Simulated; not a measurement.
Two states of CuF2

```
Cu F
1.0
     4.76168    0.00000    0.00000
     0.00000    4.76168    0.00000
     0.00000    0.00000    3.13010
Cu F
2 4
Direct
  0.00000 0.00000 0.00000
  0.50000 0.50000 0.50000
  0.30400 0.30400 0.00000
  0.69600 0.69600 0.00000
  0.80400 0.19600 0.50000
  0.19600 0.80400 0.50000
```

Single point with PBE, with U_eff = 4.55 eV on Cu d (all-electron-ortho-atomic projectors). Cutoff 420 eV, PAW datasets, 4×4×6 (shifted by 0.5, 0.5, 0 steps) k mesh, gaussian filling (width 0.0615 eV).

State A: Cu1 down, Cu2 up (collinear spin). State B: Cu1 up, Cu2 up (collinear spin).

Question: Which state is lower, and how do they differ?

Answer: State A is lower by 3.5 meV an atom at zero smearing.

| state | free energy (meV/atom) | largest moment in a small sphere (μB) | net moment (μB/cell) | gap on mesh (eV) | pressure (GPa) | largest force (eV/Å) |
| --- | --- | --- | --- | --- | --- | --- |
| A | 0.0 | 0.79 | 0.00 | 1.42 | 0.6 | 1.01 |
| B | 3.5 | 0.81 | 2.00 | 1.03 | 0.7 | 0.98 |

Origin: a known structure type with other elements, at an estimated volume, so it need not be a known compound. Caveats: an odd or shifted mesh can miss the band edges, so this level's true gap may be smaller.

Time and hardware: of two timed runs behind this (inputs of 6 atoms), the shorter took 80 s of wall time and the longer 1.8 min, on one thread (processor not recorded). The program was a development build.
